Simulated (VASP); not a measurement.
# Bi, self-consistent run: which settings are enough?

Bi, R-3m (no. 166), 2 atoms in the cell. LDA; PAW potentials Bi_d (LDA set). VASP 6.6.1.

Wanted: energy within 0.2 meV/atom; Fermi level within 0.005 eV.

What the run is for: comparing ways to start.

POSCAR:
```
Bi
1.0
    2.2675000000      1.3091417354      3.9380000000
   -2.2675000000      1.3091417354      3.9380000000
    0.0000000000     -2.6182834708      3.9380000000
Bi
2
Direct
    0.7660000000      0.7660000000      0.7660000000
    0.2340000000      0.2340000000      0.2340000000
```

## How the run starts

| How the run starts | Energy less reference (meV/atom) | Fermi level (eV) | Time (s) |
|---|---|---|---|
| from scratch: 10 SCF iterations | 0.00 | 6.0437 | 80 |
| density of a coarse mesh (ICHARG 1): 11 + 9 SCF iterations (time of both runs) | 0.00 | 6.0438 | 79 |
| orbitals of a lower cutoff (ISTART 1): 10 + 6 SCF iterations (time of both runs) | 0.00 | 6.0439 | 77 |
| orbitals of a loose run: 8 + 3 SCF iterations (time of both runs) | 0.00 | 6.0439 | 56 |

Chosen: orbitals of a loose run: 8 + 3 SCF iterations (time of both runs); it saves 23.4 s of 80.

## All choices together

| Input | Energy less reference (meV/atom) | Fermi level (eV) | Time (s) |
|---|---|---|---|
| chosen settings | 0.00 | 6.0439 | 56 |
| reference settings throughout | 0.00 | 6.0437 | 80 |

The tolerance is met.

## The input

INCAR.step1:
```
SYSTEM = Bi
GGA = CA
ISMEAR = 1
SIGMA = 0.1
LWAVE = .True.
LCHARG = .True.
ISIF = 2
PREC = Normal
LASPH = .True.
LREAL = .False.
ALGO = Normal
EDIFF = 0.001
NELM = 120
GGA_COMPAT = .False.
ENCUT = 400
```

INCAR.step2:
```
SYSTEM = Bi
GGA = CA
ISMEAR = 1
SIGMA = 0.1
LWAVE = .False.
LCHARG = .False.
ISIF = 2
PREC = Accurate
LASPH = .True.
LREAL = .False.
ALGO = Normal
EDIFF = 1E-6
NELM = 120
GGA_COMPAT = .False.
ENCUT = 400
ISTART = 1
```

KPOINTS:
```
k-points
0
Gamma
  9 9 9
```

Commands (each step's output is kept before the next begins):
```
cat potpaw_LDA.64/Bi_d/POTCAR > POTCAR
cp INCAR.step1 INCAR
mpirun -np 1 vasp_std > vasp.out
cp INCAR.step2 INCAR
mpirun -np 1 vasp_std > vasp.out
```

The chosen input took VASP 6.6.1 56 s on 1 core (AMD EPYC 7R43 (Zen 3)), a shared host.

## An input that fails: restart asked without its files

VASP's message: ERROR: charge density could not be read from file CHGCAR for ICHARG>10.

Changes against the starting input:
```
- NELM = 120
+ NELM = 60
+ ICHARG = 11
```
